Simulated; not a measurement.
Steps from a short run of molecular dynamics on a 2×2×1 supercell (16 atoms) of AlGaP2 (ordering on zincblende), relaxed with r2SCAN; forces from PBE in a plane-wave code, 2×2×2 mesh, Fermi-Dirac smearing of 0.190 eV, Langevin thermostat and barostat (NPT), set at 2200 K. Spin polarisation is off, nuclei are classical, and the run is far too short for thermal averages. The structure comes from a prototype and may be hypothetical.

Q: At 9 fs the positions in Å are
```
cell (Å): 7.735 0.000 0.000; 0.000 7.735 0.000; 0.000 0.000 5.458
Al   0.087   0.065   0.003
P   -0.046   2.061   1.384
Ga   1.926   1.941   2.702
P    1.883  -0.104   4.155
Al  -0.086   3.788   0.007
P    0.047   5.868   1.345
Ga   1.936   5.780   2.752
P    1.929   3.922   4.028
Al   3.857  -0.006   0.039
P    3.842   1.980   1.384
Ga   5.803   1.900   2.681
P    5.964   0.006   4.066
Al   3.785   3.844  -0.183
P    3.746   5.862   1.320
Ga   5.836   5.779   2.797
P    5.830   3.744   4.140
```
What are the forces, and how far does the free energy (smearing included) lie above that of step 0, with the atoms on their sites?

A: 71.6 meV an atom; forces in eV/Å:
```
cell (Å), as above: 7.735 0.000 0.000; 0.000 7.735 0.000; 0.000 0.000 5.458
Al  -0.917   0.174   0.977
P    0.745  -1.679   0.126
Ga  -0.186  -0.359   0.560
P    1.453   1.251  -0.877
Al   1.347   1.984  -0.173
P   -0.692  -0.762  -0.038
Ga  -0.399   0.522  -0.707
P   -1.271  -1.228   0.351
Al   0.543   0.769  -0.729
P    0.070  -0.090  -0.804
Ga  -0.388  -0.096   0.298
P   -1.464  -0.028   0.564
Al   0.822   0.352   1.745
P    1.428  -1.325   0.367
Ga  -0.221  -0.208  -0.808
P   -0.870   0.723  -0.852
```

Q: At 15 fs the positions in Å are
```
cell (Å): 7.736 0.000 0.000; 0.000 7.736 0.000; 0.000 0.000 5.459
Al   0.123   0.113   0.016
P   -0.089   2.148   1.404
Ga   1.920   1.936   2.687
P    1.864  -0.150   4.173
Al  -0.123   3.778   0.018
P    0.072   5.912   1.337
Ga   1.931   5.756   2.753
P    1.929   3.958   3.988
Al   3.865   0.004   0.031
P    3.824   1.999   1.399
Ga   5.797   1.875   2.641
P    6.040  -0.004   4.039
Al   3.746   3.828  -0.306
P    3.654   5.901   1.300
Ga   5.867   5.749   2.844
P    5.859   3.701   4.189
```
What are the forces, and how far does the free energy (smearing included) lie above that of step 0, with the atoms on their sites?

A: 166.6 meV an atom; forces in eV/Å:
```
cell (Å), as above: 7.736 0.000 0.000; 0.000 7.736 0.000; 0.000 0.000 5.459
Al  -1.322   0.345   1.299
P    1.435  -2.625   0.387
Ga  -0.422  -0.408   0.764
P    1.990   1.605  -1.185
Al   2.216   3.001  -0.271
P   -1.081  -1.053   0.003
Ga  -0.646   1.217  -1.026
P   -2.180  -2.154   0.435
Al   0.592   0.920  -0.771
P    0.121  -0.015  -1.341
Ga  -0.686  -0.059   0.809
P   -1.832   0.153   0.750
Al   1.578   0.409   2.889
P    2.219  -1.758   0.188
Ga  -0.315  -0.219  -1.175
P   -1.666   0.640  -1.755
```

Q: At 18 fs the positions in Å are
```
cell (Å): 7.738 0.000 0.000; 0.000 7.738 0.000; 0.000 0.000 5.460
Al   0.135   0.136   0.025
P   -0.115   2.184   1.411
Ga   1.915   1.935   2.682
P    1.861  -0.170   4.175
Al  -0.126   3.787   0.020
P    0.085   5.928   1.333
Ga   1.933   5.743   2.757
P    1.927   3.967   3.973
Al   3.871   0.018   0.019
P    3.824   2.007   1.405
Ga   5.792   1.866   2.622
P    6.061  -0.006   4.029
Al   3.731   3.810  -0.356
P    3.617   5.911   1.313
Ga   5.877   5.740   2.863
P    5.868   3.686   4.212
```
What are the forces, and how far does the free energy (smearing included) lie above that of step 0, with the atoms on their sites?

A: 207.7 meV an atom; forces in eV/Å:
```
cell (Å), as above: 7.738 0.000 0.000; 0.000 7.738 0.000; 0.000 0.000 5.460
Al  -1.401   0.374   1.268
P    1.802  -2.895   0.459
Ga  -0.509  -0.470   0.769
P    2.021   1.760  -1.160
Al   2.409   3.275  -0.341
P   -1.234  -1.102   0.051
Ga  -0.850   1.541  -1.104
P   -2.559  -2.504   0.508
Al   0.546   0.654  -0.573
P    0.005   0.009  -1.549
Ga  -0.786  -0.051   1.101
P   -1.830   0.226   0.856
Al   1.937   0.434   3.325
P    2.649  -1.586  -0.275
Ga  -0.339  -0.249  -1.284
P   -1.861   0.583  -2.053
```

Q: At 30 fs the positions in Å are
```
cell (Å): 7.750 0.000 0.000; 0.000 7.750 0.000; 0.000 0.000 5.469
Al   0.181   0.209   0.122
P   -0.171   2.231   1.443
Ga   1.909   1.921   2.604
P    1.889  -0.202   4.150
Al  -0.035   3.908   0.041
P    0.117   5.987   1.303
Ga   1.936   5.738   2.777
P    1.857   3.915   3.967
Al   3.908   0.114  -0.058
P    3.844   2.008   1.378
Ga   5.756   1.829   2.547
P    6.108  -0.061   4.050
Al   3.730   3.754  -0.411
P    3.557   5.913   1.312
Ga   5.866   5.716   2.946
P    5.876   3.638   4.255
```
What are the forces, and how far does the free energy (smearing included) lie above that of step 0, with the atoms on their sites?

A: 229.0 meV an atom; forces in eV/Å:
```
cell (Å), as above: 7.750 0.000 0.000; 0.000 7.750 0.000; 0.000 0.000 5.469
Al  -0.984   0.299  -0.044
P    2.473  -1.900  -0.585
Ga  -0.697  -0.653   1.172
P    1.213   2.394  -0.384
Al   1.097   2.080  -0.366
P   -1.419  -1.283   0.731
Ga  -0.965   1.065  -0.871
P   -1.589  -2.149   0.389
Al   0.373  -0.820  -0.077
P   -0.584   0.306  -1.690
Ga  -0.578  -0.375   2.329
P   -1.554   1.151   0.872
Al   1.381   0.799   3.073
P    3.156  -0.809  -1.098
Ga  -0.361  -0.583  -1.685
P   -0.962   0.478  -1.765
```

Q: At 33 fs the positions in Å are
```
cell (Å): 7.756 0.000 0.000; 0.000 7.756 0.000; 0.000 0.000 5.473
Al   0.195   0.222   0.142
P   -0.168   2.233   1.446
Ga   1.909   1.915   2.575
P    1.897  -0.197   4.148
Al   0.005   3.941   0.049
P    0.116   6.003   1.293
Ga   1.935   5.747   2.782
P    1.832   3.883   3.976
Al   3.919   0.135  -0.089
P    3.839   1.999   1.363
Ga   5.747   1.821   2.536
P    6.116  -0.068   4.081
Al   3.742   3.751  -0.393
P    3.562   5.913   1.301
Ga   5.862   5.710   2.962
P    5.862   3.635   4.257
```
What are the forces, and how far does the free energy (smearing included) lie above that of step 0, with the atoms on their sites?

A: 214.4 meV an atom; forces in eV/Å:
```
cell (Å), as above: 7.756 0.000 0.000; 0.000 7.756 0.000; 0.000 0.000 5.473
Al  -0.927   0.313  -0.272
P    2.265  -1.634  -0.719
Ga  -0.755  -0.673   1.387
P    1.086   2.397  -0.369
Al   0.412   1.644  -0.467
P   -1.342  -1.310   0.970
Ga  -0.859   0.661  -0.767
P   -0.904  -1.690   0.194
Al   0.353  -1.077   0.034
P   -0.468   0.363  -1.608
Ga  -0.414  -0.387   2.429
P   -1.520   1.173   0.600
Al   0.790   0.942   2.773
P    2.987  -0.723  -0.987
Ga  -0.367  -0.458  -1.676
P   -0.335   0.460  -1.521
```

Q: At 39 fs the positions in Å are
```
cell (Å): 7.763 0.000 0.000; 0.000 7.763 0.000; 0.000 0.000 5.478
Al   0.221   0.238   0.170
P   -0.145   2.223   1.447
Ga   1.909   1.895   2.519
P    1.910  -0.170   4.133
Al   0.086   4.021   0.074
P    0.086   6.028   1.272
Ga   1.921   5.766   2.792
P    1.769   3.799   4.001
Al   3.912   0.154  -0.144
P    3.814   1.953   1.311
Ga   5.739   1.809   2.520
P    6.104  -0.079   4.144
Al   3.757   3.757  -0.338
P    3.596   5.913   1.278
Ga   5.849   5.686   2.981
P    5.831   3.641   4.264
```
What are the forces, and how far does the free energy (smearing included) lie above that of step 0, with the atoms on their sites?

A: 186.7 meV an atom; forces in eV/Å:
```
cell (Å), as above: 7.763 0.000 0.000; 0.000 7.763 0.000; 0.000 0.000 5.478
Al  -0.909   0.367  -0.712
P    1.668  -0.989  -1.012
Ga  -0.797  -0.674   1.796
P    0.742   2.188  -0.434
Al  -0.826   0.554  -0.381
P   -1.038  -1.204   1.518
Ga  -0.550  -0.151  -0.729
P    0.555  -0.635  -0.394
Al   0.504  -1.485   0.101
P    0.053   0.649  -1.096
Ga  -0.337  -0.349   2.425
P   -1.344   1.054   0.041
Al  -0.209   1.141   2.154
P    2.342  -0.755  -0.489
Ga  -0.405  -0.046  -1.557
P    0.553   0.335  -1.232
```

Cost: the PBE dynamics run behind this (16 atoms in its input) took 87 s (wall time) on 4 threads of Arm Neoverse V1, with a peak memory of 1 GiB. Command: `dft run input.yaml --threads 4 --pin off --max-ram 3686MiB --backend cpu --events-out ev --progress --plain --runs-dir out`. The host was shared with other jobs. The program was a development build.
